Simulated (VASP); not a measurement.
# NiO (F-43m) in VASP: a series of runs

One crystal, NiO, is run at these levels: r2SCAN+rVV10, r2SCAN; tasks: relaxation of cell and atoms, single point.

All numbers are computed with VASP 6.6.1; they aren't measurements. Logs are shortened: lines on timing, memory, paths and dates and some standing lists are left out, and cuts for length are marked.

### 1 Starting point

Symmetry: F-43m, No. 216, cubic system. The conventional cell has a = 4.124 Å, b = 4.124 Å, c = 4.124 Å, α = 90.00°, β = 90.00°, γ = 90.00°. Around Ni (site symmetry -43m) lie 4 O at 1.79 Å. O (site symmetry -43m) is surrounded by 4 Ni at 1.79 Å.

The cell was built by a generator and needn't be a form met in nature.

### 2 Relaxation of cell and atoms, r2SCAN+rVV10, collinear spin, ferromagnetic start

INCAR reads:

```
SYSTEM = NiO
PREC = Accurate
ENCUT = 600
EDIFF = 1E-6
ISMEAR = 0
SIGMA = 0.05
LREAL = .FALSE.
LASPH = .TRUE.
NELM = 150
ALGO = Normal
ISIF = 3
LWAVE = .FALSE.
LCHARG = .FALSE.
ISPIN = 2
MAGMOM = 1 0
LORBIT = 11
LMAXMIX = 4
METAGGA = R2SCAN
LMIXTAU = .TRUE.
LUSE_VDW = .TRUE.
IVDW_NL = 2
BPARAM = 11.95
CPARAM = 0.0093
IBRION = 2
NSW = 60
EDIFFG = -0.02
```

KPOINTS reads:

```
regular mesh
0
G
  11 11 11
  0 0 0
```

POSCAR reads:

```
NiO
1.0
    0.0000000000      2.0621708800      2.0621708800
    2.0621708800      0.0000000000      2.0621708800
    2.0621708800      2.0621708800      0.0000000000
Ni O
1 1
Direct
    0.0000000000      0.0000000000      0.0000000000
    0.7500000000      0.7500000000      0.7500000000
```

Potentials or basis: VASP PAW PBE potentials, release 64 (Ni, O).

Started as:

```bash
cat potpaw_PBE.64/Ni/POTCAR potpaw_PBE.64/O/POTCAR > POTCAR
mpirun -np 1 vasp_std > vasp.out
```

OUTCAR:

```text
SYSTEM = NiO
   PREC = Accurate
   ENCUT = 600
   EDIFF = 1E-6
   ISMEAR = 0
   LREAL = .FALSE.
   LASPH = .TRUE.
   NELM = 150
   ISIF = 3
   ISPIN = 2
   LORBIT = 11
   METAGGA = R2SCAN
   IVDW_NL = 2
   BPARAM = 11.95
   IBRION = 2
   NSW = 60
   EDIFFG = -0.02

 ion  position               nearest neighbor table
   1  0.000  0.000  0.000-   2 1.79   2 1.79   2 1.79   2 1.79
   2  0.750  0.750  0.750-   1 1.79   1 1.79   1 1.79   1 1.79

  LATTYP: Found a face centered cubic cell.
 ALAT       =     4.1243417600

  Lattice vectors:

 A1 = (   0.0000000000,   2.0621708800,   2.0621708800)
 A2 = (   2.0621708800,   0.0000000000,   2.0621708800)
 A3 = (   2.0621708800,   2.0621708800,   0.0000000000)

Analysis of symmetry for initial positions (statically):
=====================================================================
 Subroutine PRICEL returns:
 Original cell was already a primitive cell.

 Routine SETGRP: Setting up the symmetry group for a
 face centered cubic supercell.

 Subroutine GETGRP returns: Found 24 space group operations
 (whereof 24 operations were pure point group operations)
 out of a pool of 48 trial point group operations.

The static configuration has the point symmetry T_d .

Analysis of symmetry for dynamics (positions and initial velocities):
=====================================================================
 Subroutine PRICEL returns:
 Original cell was already a primitive cell.

 Routine SETGRP: Setting up the symmetry group for a
 face centered cubic supercell.

 Subroutine GETGRP returns: Found 24 space group operations
 (whereof 24 operations were pure point group operations)
 out of a pool of 48 trial point group operations.

The dynamic configuration has the point symmetry T_d .

Analysis of structural, dynamic, and magnetic symmetry:
=====================================================================
 Subroutine PRICEL returns:
 Original cell was already a primitive cell.

 Routine SETGRP: Setting up the symmetry group for a
 face centered cubic supercell.

 Subroutine GETGRP returns: Found 24 space group operations
 (whereof 24 operations were pure point group operations)
 out of a pool of 48 trial point group operations.

[... 140 lines left out ...]

--------------------------------------- Ionic step        1  -------------------------------------------

 number of electron      15.9999989 magnetization       1.9987742

 Free energy of the ion-electron system (eV)
  ---------------------------------------------------
  ext. energy  EPLUGINS =         0.00000000
  ---------------------------------------------------
  free energy    TOTEN  =       -18.51211373 eV

  energy without entropy =      -18.51066682  energy(sigma->0) =      -18.51139027

------------------------ aborting loop because EDIFF is reached ----------------------------------------

  FORCE on cell =-STRESS in cart. coord.  units (eV):
  Direction    XX          YY          ZZ          XY          YZ          ZX
  --------------------------------------------------------------------------------------
  -------------------------------------------------------------------------------------
  Total        6.6817174      6.6817174      6.6817174      0.0000000     -0.0000000      0.0000000
  in kB      610.3721965    610.3721965    610.3721965      0.0000000     -0.0000000      0.0000000
  external PRESSURE =     610.3721965 kB  Pullay stress =       0.0000000 kB
[... 25 lines left out ...]
 number of electron      15.9999991 magnetization       2.0002426

 number of electron      15.9999992 magnetization      -2.0008932

 E-fermi :   3.6051     XC(G=0): -10.8491

 val. band max:        3.6042463931   @ k =  -0.4545   0.4545   0.0909
 cond. band min:       3.6102537316   @ k =   0.3636   0.2727   0.0000
 fundamental gap:      0.0060073385
 Fermi energy:         3.6051490730

 spin component 1

 k-point     1 :       0.0000    0.0000    0.0000
  band No.  band energies     occupation
      1     -15.7347      1.00000
      2      -0.5771      1.00000
      3      -0.5768      1.00000
      4      -0.5768      1.00000
      5       1.7311      1.00000
      6       1.7314      1.00000
      7       3.9418      0.00000
      8       5.0601      0.00000
      9       5.0607      0.00000
     10       5.0607      0.00000
     11      17.0221      0.00000
     12      17.0224      0.00000
[... 822 lines left out ...]
  FREE ENERGIE OF THE ION-ELECTRON SYSTEM (eV)
  ---------------------------------------------------
  free  energy   TOTEN  =       -19.1586391275 eV

  energy  without entropy=      -19.1568001930  energy(sigma->0) =      -19.15771966

[... ionic steps 4 to 11 ...]

--------------------------------------- Ionic step       12  -------------------------------------------

 number of electron      16.0000009 magnetization      -2.0000002

------------------------ aborting loop because EDIFF is reached ----------------------------------------
[... 67 lines left out ...]
--------------------------------------- Ionic step       14  -------------------------------------------

 number of electron      16.0000009 magnetization      -2.0000002

 Free energy of the ion-electron system (eV)
  ---------------------------------------------------
  ext. energy  EPLUGINS =         0.00000000
  ---------------------------------------------------
  free energy    TOTEN  =       -19.15931086 eV

  energy without entropy =      -19.15751084  energy(sigma->0) =      -19.15841085

 E-fermi :   6.2656     XC(G=0): -12.2183

 val. band max:        6.2612983142   @ k =   0.3636   0.1818   0.0000
 cond. band min:       6.2853757645   @ k =  -0.4545   0.3636   0.0909
 fundamental gap:      0.0240774503
 Fermi energy:         6.2655908933

 spin component 1

 k-point     1 :       0.0000    0.0000    0.0000
  band No.  band energies     occupation
      1     -14.8036      1.00000
      2       0.6145      1.00000
      3       0.6145      1.00000
      4       0.6145      1.00000
      5       4.1322      1.00000
      6       4.1326      1.00000
      7       6.9690      0.00000
      8       8.2103      0.00000
      9       8.2103      0.00000
     10       8.2104      0.00000
     11      21.3697      0.00000
     12      21.3697      0.00000
[... 786 lines left out ...]
  FREE ENERGIE OF THE ION-ELECTRON SYSTEM (eV)
  ---------------------------------------------------
  free  energy   TOTEN  =       -19.1593108580 eV

  energy  without entropy=      -19.1575108421  energy(sigma->0) =      -19.15841085

 reached required accuracy - stopping structural energy minimisation

 total charge

# of ion       s       p       d       tot
------------------------------------------
    1        0.400   0.531   8.233   9.164
    2        1.557   3.474   0.000   5.031
--------------------------------------------------
tot          1.958   4.005   8.233  14.195

 magnetization (x)

# of ion       s       p       d       tot
------------------------------------------
    1        0.002  -0.035  -1.571  -1.604
    2       -0.020  -0.348   0.000  -0.368
--------------------------------------------------
tot         -0.018  -0.383  -1.571  -1.972
```

Wall time 7.8 min (1 thread of Intel Xeon Platinum 8488C (Sapphire Rapids), shared host); peak memory 0.25 GiB.

What came out:

```
Free energy                                           : -19.1593 eV
Relaxed volume                                        : 10.82 Å³/atom
Relaxed cell                                          : a = 3.128 Å, b = 3.128 Å, c = 3.128 Å, α = 60.00°, β = 60.00°, γ = 60.00°
Space group after relaxing (to 0.05 Å)                : F-43m (No. 216)
Energy gained by relaxing                             : 323.6 meV/atom
Ionic steps                                           : 14
Pressure after relaxing                               : 0.3 GPa
Band gap on the k mesh                                : none (metal or under the smearing width)
Net moment                                            : -2.00 μB per cell
Site moments                                          : Ni -1.60; O -0.37 μB
Valence electrons inside the program's atomic spheres : Ni 9.16; O 5.03
```

Step by step:
| step | energy change (eV) | largest force (eV/Å) | pressure (GPa) | volume (Å³) |
| --- | --- | --- | --- | --- |
| 1 | 0.0000 | 0.0000 | 61.04 | 17.54 |
| 2 | -0.0857 | 0.0000 | -25.40 | 27.46 |
| 3 | -0.6465 | 0.0000 | -1.34 | 21.85 |
| 4 | -0.6472 | 0.0000 | -0.33 | 21.73 |
| 5 | -0.6472 | 0.0000 | 0.39 | 21.64 |
| 6 | -0.6472 | 0.0000 | 0.31 | 21.64 |
| 7 | -0.6472 | 0.0000 | 0.34 | 21.64 |
| 8 | -0.6472 | 0.0000 | 0.31 | 21.64 |
| 9 | -0.6472 | 0.0000 | 0.33 | 21.64 |
| 10 | -0.6472 | 0.0000 | 0.33 | 21.64 |
| 11 | -0.6472 | 0.0000 | 0.32 | 21.64 |
| 12 | -0.6472 | 0.0000 | 0.32 | 21.64 |
| 13 | -0.6472 | 0.0000 | 0.30 | 21.64 |
| 14 | -0.6472 | 0.0000 | 0.27 | 21.64 |

Final structure:
```cif
data_structure
_symmetry_space_group_name_H-M 'P 1'
_symmetry_Int_Tables_number 1
_cell_length_a 3.1281
_cell_length_b 3.1281
_cell_length_c 3.1281
_cell_angle_alpha 60.000
_cell_angle_beta 60.000
_cell_angle_gamma 60.000
_cell_volume 21.64
loop_
_atom_site_label
_atom_site_type_symbol
_atom_site_fract_x
_atom_site_fract_y
_atom_site_fract_z
_atom_site_occupancy
Ni1 Ni 0.00000 0.00000 0.00000 1
O1 O 0.75000 0.75000 0.75000 1
```

Levels at points of the mesh, in eV from the Fermi level:
Spin up:
```tsv
k point	band 5	band 6	band 7	band 8	band 9	band 10
(0.00, 0.00, 0.00)	-2.13	-2.13	0.70	1.94	1.94	1.94
```
Spin down:
```tsv
k point	band 6	band 7	band 8	band 9	band 10	band 11	band 12	band 13
(0.00, 0.00, 0.00)	-3.29	-0.57	-0.57	-0.57	0.34	14.81	14.81	14.81
```

Caveat: the volume moved by over 15 % at a fixed basis, so the end points are rough; the PAW data sets were made with another functional, which shifts forces and pressure a little; a cell with one magnetic atom can't hold antiferromagnetic order, which such compounds often take; semilocal functionals often make such compounds metallic where correlation or magnetic order opens a gap, which also shifts bond lengths. With open d or f shells a metallic result of r2SCAN can be an artefact of self-interaction; +U or a hybrid may open a gap.

### 3 Single point, r2SCAN, collinear spin, ferromagnetic start

INCAR reads:

```
PREC     = Accurate       # precision mode
ENCUT    = 520            # plane-wave cutoff, eV
EDIFF    = 1E-6           # SCF threshold, eV
ISMEAR   = -1             # smearing method
SIGMA    = 0.05           # smearing width, eV
LREAL    = False          # projectors in reciprocal space
LASPH    = True           # aspherical terms in the spheres
NELM     = 100            # most SCF steps
ALGO     = Normal         # electronic algorithm
ISIF     = 2              # what is computed and relaxed
LWAVE    = False          # write WAVECAR
LCHARG   = True           # write CHGCAR
ISPIN    = 2              # spin polarisation
MAGMOM   = 1 0            # initial moments
LORBIT   = 11             # projections on sites
LMAXMIX  = 4              # l up to which the mixer works
METAGGA  = R2SCAN         # meta-GGA
LMIXTAU  = True         
LELF     = True           # ELF
LVHAR    = True
```

KPOINTS reads:

```
Automatic mesh
0
Gamma
  11 11 11
```

POSCAR is that of step 2.

Potentials or basis: VASP PAW PBE potentials, release 64 (Ni, O).

Started as:

```bash
cat potpaw_PBE.64/Ni/POTCAR potpaw_PBE.64/O/POTCAR > POTCAR
mpirun -np 1 vasp_std > vasp.out
```

OUTCAR:

```text
PREC = Accurate
   ENCUT = 520
   EDIFF = 1E-6
   ISMEAR = -1
   LREAL = False
   LASPH = True
   NELM = 100
   ISIF = 2
   ISPIN = 2
   LORBIT = 11
   METAGGA = R2SCAN

 ion  position               nearest neighbor table
   1  0.000  0.000  0.000-   2 1.79   2 1.79   2 1.79   2 1.79
   2  0.750  0.750  0.750-   1 1.79   1 1.79   1 1.79   1 1.79

  LATTYP: Found a face centered cubic cell.
 ALAT       =     4.1243417600

  Lattice vectors:

 A1 = (   0.0000000000,   2.0621708800,   2.0621708800)
[... 983 lines left out ...]
  external PRESSURE =     633.3338170 kB  Pullay stress =       0.0000000 kB

 VOLUME and BASIS-vectors are now :
 -----------------------------------------------------------------------------
  energy-cutoff  :      520.00
  volume of cell :       17.54
      direct lattice vectors                 reciprocal lattice vectors
     0.000000000  2.062170880  2.062170880    -0.242462933  0.242462933  0.242462933
     2.062170880  0.000000000  2.062170880     0.242462933 -0.242462933  0.242462933
     2.062170880  2.062170880  0.000000000     0.242462933  0.242462933 -0.242462933

 POSITION                                       TOTAL-FORCE (eV/Angst)
 -----------------------------------------------------------------------------------
      0.00000      0.00000      0.00000        -0.000000     -0.000000     -0.000000
      3.09326      3.09326      3.09326         0.000000      0.000000      0.000000
 -----------------------------------------------------------------------------------
    total drift:                                0.000002      0.000002      0.000002

  FREE ENERGIE OF THE ION-ELECTRON SYSTEM (eV)
  ---------------------------------------------------
  free  energy   TOTEN  =       -18.9134715721 eV

  energy  without entropy=      -18.9029838164  energy(sigma->0) =      -18.90822769

 total charge

# of ion       s       p       d       tot
------------------------------------------
    1        0.506   0.793   8.428   9.728
    2        1.566   3.606   0.000   5.171
--------------------------------------------------
tot          2.072   4.399   8.428  14.899

 magnetization (x)

# of ion       s       p       d       tot
------------------------------------------
    1       -0.003   0.060   1.523   1.580
    2        0.023   0.365   0.000   0.388
--------------------------------------------------
tot          0.020   0.425   1.523   1.968
```

stdout:

```text
POSCAR found type information on POSCAR NiO
 POSCAR found :  2 types and       2 ions
 scaLAPACK will be used
 -----------------------------------------------------------------------------
|                                                                             |
|                                                                             |
|     You enforced a specific xc type in the INCAR file but a different       |
|     I HOPE YOU KNOW WHAT YOU ARE DOING!                                     |
|                                                                             |
 -----------------------------------------------------------------------------

 LDA part: xc-table for (None), standard interpolation
 POSCAR, INCAR and KPOINTS ok, starting setup
 FFT: planning ... GRIDC
 FFT: planning ... GRID_SOFT
 FFT: planning ... GRID
 WAVECAR not read
 entering main loop
```

Run time: 69 s. Hardware: 1 thread of Intel Xeon Platinum 8488C (Sapphire Rapids), shared host; peak memory 0.17 GiB.

Results:

| Item | Value |
| --- | --- |
| Free energy | -18.9135 eV |
| Pressure | 63.3 GPa |
| Band gap on the k mesh | none (metal or under the smearing width) |
| Net moment | 1.99 μB per cell |
| Site moments | Ni +1.58; O +0.39 μB |
| Valence electrons inside the program's atomic spheres | Ni 9.73; O 5.17 |

Caveat: the pressure on the cell as given is tens of GPa; the PAW data sets were made with another functional, which shifts forces and pressure a little; a cell with one magnetic atom can't hold antiferromagnetic order, which such compounds often take; semilocal functionals often make such compounds metallic where correlation or magnetic order opens a gap, which also shifts bond lengths.

### 4 The reference run

An earlier run on the cell as given: functional PBE; potentials or basis VASP PAW PBE potentials, release 64 (Ni, O); cutoff 520 eV; k mesh 11 × 11 × 11; occupations fermi-dirac, width 0.05 eV; collinear spin, ferromagnetic start; starting moments [1.0, 0.0] μB.

* Pressure: 60.6 GPa
* Band gap on the k mesh: none (metal or under the smearing width)
* Net moment: 1.01 μB per cell
* Site moments: Ni +0.80; O +0.18 μB
* Valence electrons inside the program's atomic spheres: Ni 9.75; O 5.10

### 5 Summary

| task | level | cell | cutoff (eV) | smearing | gap on the mesh (eV) | pressure (GPa) | moment (μB) |
| --- | --- | --- | --- | --- | --- | --- | --- |
| relaxation of cell and atoms | r2SCAN+rVV10 | relaxed | 600 | gaussian 0.05 eV | none | 0.3 | 2.00 |
| single point | r2SCAN | as given | 520 | fermi-dirac 0.05 eV | none | 63.3 | 1.99 |
| single point | PBE | as given | 520 | fermi-dirac 0.05 eV | none | 60.6 | 1.01 |

Alike in all rows: potentials or basis VASP PAW PBE potentials, release 64 (Ni, O); spin collinear, ferromagnetic start; k mesh 11 × 11 × 11.

Caveats: a cell with one magnetic atom can't hold antiferromagnetic order, which such compounds often take; semilocal functionals often make such compounds metallic where correlation or magnetic order opens a gap, which also shifts bond lengths; the PAW data sets were made with another functional, which shifts forces and pressure a little (some runs); the pressure on the cell as given is tens of GPa (some runs); the volume moved by over 15 % at a fixed basis, so the end points are rough (some runs).

Total energies depend on the potentials used, so only differences within one code and one set of settings carry meaning.
